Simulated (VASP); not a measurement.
Write the native input for VASP 6.6.1 that does the following.

```yaml
Task: single point
Functional: PBE
Potentials_or_basis: VASP PAW PBE potentials, release 64 (As)
Cutoff: 520 eV
k_mesh: 12 × 12 × 1
Occupations: gaussian, width 0.03 eV
Spin: no spin polarisation
Dipole_correction: yes
Further_INCAR_settings: ALGO = Fast; EDIFF = 1e-06; NBANDS = 12
```

The structure of As lies in POSCAR:

```
As
1.0
    3.6043461308      0.0000000000      0.0000000000
   -1.8021730654      3.1214553133      0.0000000000
    0.0000000000      0.0000000000     26.6000000028
As
2
Direct
    0.3333333333      0.6666666667      0.2633267409
    0.6666666667      0.3333333333      0.3156206275
```

The cell was built by a generator and needn't be a form met in nature.

One way to write it, as run:

INCAR

```
  PREC = Accurate
  ENCUT = 520
  EDIFF = 1E-6
  ISMEAR = 0
  SIGMA = 0.03
  LREAL = F
  LASPH = T
  NELM = 100
  ALGO = Fast
  ISIF = 2
  LWAVE = F
  LCHARG = F
  LDIPOL = T
  IDIPOL = 3
  DIPOL = 0.5 0.5 0.289
  GGA = PE
  NBANDS = 12
```

KPOINTS

```
regular mesh
0
Gamma
  12 12 1
```

Potentials or basis: VASP PAW PBE potentials, release 64 (As).

Launch:

```console
$ cat potpaw_PBE.64/As/POTCAR > POTCAR
$ mpirun -np 1 vasp_std > vasp.out
```

Results of the run:

```yaml
Largest_force: 0.089 eV/Å
Band_gap_on_the_k_mesh: 1.64 eV, indirect (least direct gap 1.95 eV)
```

It took 68 s on 1 thread of Intel(R) Xeon(R) Platinum 8488C (Sapphire Rapids) (shared host), peak memory 0.4 GiB.
